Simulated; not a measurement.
Level of theory: DFT PBE, scalar-relativistic, plane waves, PAW. All cells share a 420 eV cutoff and Γ-centred k meshes spaced at most about 0.3 Å⁻¹ (about 0.25 or finer for metals, 2π included). No spin polarisation.

All energies are static (0 K, no zero-point motion).

Problem. Which of these relaxed structures of Ta2Si3 is the lowest in energy?
A.

```cif
data_structure
_symmetry_space_group_name_H-M 'P-3m1'
_symmetry_Int_Tables_number 164
_cell_length_a 4.4778
_cell_length_b 4.4778
_cell_length_c 5.1979
_cell_angle_alpha 90.000
_cell_angle_beta 90.000
_cell_angle_gamma 120.000
_cell_volume 90.26
loop_
_atom_site_label
_atom_site_type_symbol
_atom_site_symmetry_multiplicity
_atom_site_Wyckoff_symbol
_atom_site_fract_x
_atom_site_fract_y
_atom_site_fract_z
_atom_site_occupancy
Ta1 Ta 2 d 0.33333 0.66667 0.11212 1
Si1 Si 1 a 0.00000 0.00000 0.00000 1
Si2 Si 2 d 0.33333 0.66667 0.61150 1
```

B.

```cif
data_structure
_symmetry_space_group_name_H-M 'P2_1/m'
_symmetry_Int_Tables_number 11
_cell_length_a 3.3760
_cell_length_b 4.9679
_cell_length_c 9.6684
_cell_angle_alpha 90.000
_cell_angle_beta 97.582
_cell_angle_gamma 90.000
_cell_volume 160.73
loop_
_atom_site_label
_atom_site_type_symbol
_atom_site_symmetry_multiplicity
_atom_site_Wyckoff_symbol
_atom_site_fract_x
_atom_site_fract_y
_atom_site_fract_z
_atom_site_occupancy
Ta1 Ta 2 e 0.89248 0.75000 0.37453 1
Ta2 Ta 2 e 0.23208 0.25000 0.95956 1
Si1 Si 2 e 0.55234 0.25000 0.41826 1
Si2 Si 4 f 0.66933 0.99489 0.79816 1
```

C.

```cif
data_structure
_symmetry_space_group_name_H-M 'P-62m'
_symmetry_Int_Tables_number 189
_cell_length_a 5.1747
_cell_length_b 5.1747
_cell_length_c 3.7164
_cell_angle_alpha 90.000
_cell_angle_beta 90.000
_cell_angle_gamma 120.000
_cell_volume 86.18
loop_
_atom_site_label
_atom_site_type_symbol
_atom_site_symmetry_multiplicity
_atom_site_Wyckoff_symbol
_atom_site_fract_x
_atom_site_fract_y
_atom_site_fract_z
_atom_site_occupancy
Ta1 Ta 2 c 0.33333 0.66667 0.00000 1
Si1 Si 3 g 0.28096 0.28096 0.50000 1
```

Solution. B. The next of these, A, lies 238 meV/atom higher. Forms: B P2_1/m; A P-3m1; C P-62m. Counting Si atoms around Ta (those within 1.25 times the shortest such distance or 1.15 times the sum of covalent radii; a plus sign parts nearer from farther groups; a slash parts the counts of unlike sites): B has Ta 6/8; A has Ta 5+3; C has Ta 6. B holds Si–Si chains (shortest 2.43 Å); C holds Si–Si units of three or more atoms (shortest 2.52 Å) (bonds between like non-metal atoms; other contacts aren't counted). Origin: A and C, invented; B, invented, then shaken at random and relaxed again. Shaken at random and relaxed again, A falls into a cell with space group C2/m (No. 12), 242 meV/atom lower and the lowest form computed, so it is a saddle point or a shallow minimum. Shaken at random and relaxed again, C falls into B, 0.32 eV/atom lower, so it is a saddle point or a shallow minimum.

These runs have no spin–orbit coupling, which can matter for Ta. Cells without such a test can be saddle points. Some structure types and database cells were kept out of the candidates from the start, so a known form may be missing.
